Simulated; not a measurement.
# AgBiS2: a single-point run

Wanted: a converged single-point run for AgBiS2, and a check of what comes out. The structure is shown as the input types it. The cell is built on a prototype (ordering on rocksalt) and needn't be the phase found in nature.

Program: an electronic-structure code. Level of theory: density functional or hybrid calculation with the settings of its input, plane waves (as first typed). These are calculated values, not measurements.

1 further run of the same task is left out (it didn't finish).

## 1. The structure to begin with

The structure is trigonal, space group R-3m (No. 166). Conventional cell: a = 4.029 Å, b = 4.029 Å, c = 19.007 Å, α = 90.00°, β = 90.00°, γ = 120.00°. Around Ag (site symmetry -3m) lie 6 S at 2.79 Å. Around Bi (site symmetry -3m) lie 6 S at 2.84 Å. S (site symmetry 3m) has 3 Ag at 2.79 Å and 3 Bi at 2.84 Å as nearest neighbours.

As a file:

```xyz
4
Lattice="2.0144 1.1630 6.3356 -2.0144 1.1630 6.3356 0.0000 -2.3260 6.3356" Properties=species:S:1:pos:R:3 pbc="T T T"
Ag    2.0144    1.1630    6.3356
Bi    0.0000    0.0000    9.5034
S     0.0000    0.0000    4.7979
S     0.0000    0.0000   14.2090
```

## 2. Input and run

input.yaml

```yaml
crystal:
  lattice:
    - [2.0143866597, 1.1630066802, 6.3356286376]
    - [-2.0143866597, 1.1630066802, 6.3356286376]
    - [0.0, -2.3260133605, 6.3356286376]
  atoms:
    - { symbol: Ag, position: [1.0, 0.0, 0.0] }
    - { symbol: Bi, position: [0.5, 0.5, 0.5] }
    - { symbol: S, position: [0.2524307221, 0.2524307221, 0.2524307221] }
    - { symbol: S, position: [0.7475692779, 0.7475692779, 0.7475692779] }
kpoints:
  mp_grid: { grid: [6, 6, 6] }
hamiltonian:
  xc: r2scan
scf:
  occupations: { method: gaussian, width: 1.5 }
  n_extra_bands: 5
output:
  forces: true
  stress: true
  eigenvalues: true
```

Command:

```sh
$ dft run input.yaml --threads 4 --pin off --max-ram 3686MiB --backend cpu --events-out ev --progress --plain --runs-dir out
```

Q: Will this input give a usable result? If not, why, and what should change?

The run converged and reported no error. That alone doesn't make the input a sound one.

Look at the input: scf.occupations.method is gaussian; scf.occupations.width is 1.5. Occupations are smeared over electronvolts, wider than many features of the bands.

To check: delete scf.occupations.width (the default then holds) and set scf.occupations.method to fixed.

Timing: of two timed runs behind this (inputs of 4 atoms), the shorter took 3.6 s of wall time and the longer 4 s, on 4 threads of Arm Neoverse V1. Among them: r2SCAN single point, 3.6 s. The hosts were shared with other jobs. The program was a development build.
